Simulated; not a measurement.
A relaxed cell of V₂O₅ is given with its symmetry left out. The cell was found from a structure generator's guess, not taken from experiment.

Method: DFT PBE, scalar-relativistic, plane waves, PAW. Cutoff 420 eV, Γ-centred mesh, Gaussian smearing, no spin polarisation.

```
CELL_PARAMETERS angstrom
6.06785 0.00000 0.00000
-3.03392 5.25491 0.00000
0.00000 0.00000 3.65442
ATOMIC_POSITIONS crystal
V 0.33333 0.66667 0.50000
V 0.66667 0.33333 0.50000
O 0.33333 0.66667 0.00000
O 0.00000 0.55429 0.50000
O 0.44571 0.44571 0.50000
O 0.55429 0.00000 0.50000
O 0.66667 0.33333 0.00000
```

Formation energies are uncorrected and refer to the elements' standard structures at the same level (O₂ as a molecule).

**Question.** Find its symmetry and describe it.

**Answer.** P-62m (No. 189). Conventional cell: a = 6.068 Å, c = 3.654 Å. V is surrounded by 5 O at 1.78–1.83 Å; O on a site of symmetry -6 has 2 V at 1.83 Å; O on a site of symmetry m2m has 2 V at 1.78 Å.

**Question.** How far does it lie from the elements in energy?

**Answer.** −2.141 eV/atom.

**Question.** Is it a metal?

**Answer.** No, the gap on the 6×6×10 mesh is 0.19 eV.

**Question.** From what recipe could a structure generator have reached it?

**Answer.** One such recipe: 5-connected net, bridging atoms on its edges, bridges bent (P-62m, No. 189). Other recipes can lead to the same cell.

The last run used a 6×6×10 mesh (in the run's order of axes) for its 7-atom cell and Gaussian smearing of 0.01 eV. Kohn–Sham gaps at this level usually fall short of measured ones. No Hubbard U is applied to the 3d shell of V. Trial moments died out on the coarse mesh, so the last step has no spin; another magnetic start might hold. Small gaps are read on the mesh alone, and bands can cross between its points. A structure relaxed within its symmetry needn't be a true minimum. Another cell of V2O5 relaxed alike, in Imm2, lies 165 meV/atom lower, so this cell isn't the stable form at this level.

Wall-clock times with 7 atoms in the input, where recorded: PBE single point, 26 s; PBE cell relaxation (4 runs), 12 s to 3.2 min each. They ran on one thread of AMD EPYC 9R45 (Zen 5) or Arm Neoverse V1. Launch command: `dft run input.yaml --threads 1 --pin off --max-ram 2560MiB --backend cpu --events-out ev --progress --plain --runs-dir out`. The times give a sense of scale, and aren't a controlled comparison. The hosts were shared, so the times are rough. The program was a development build.
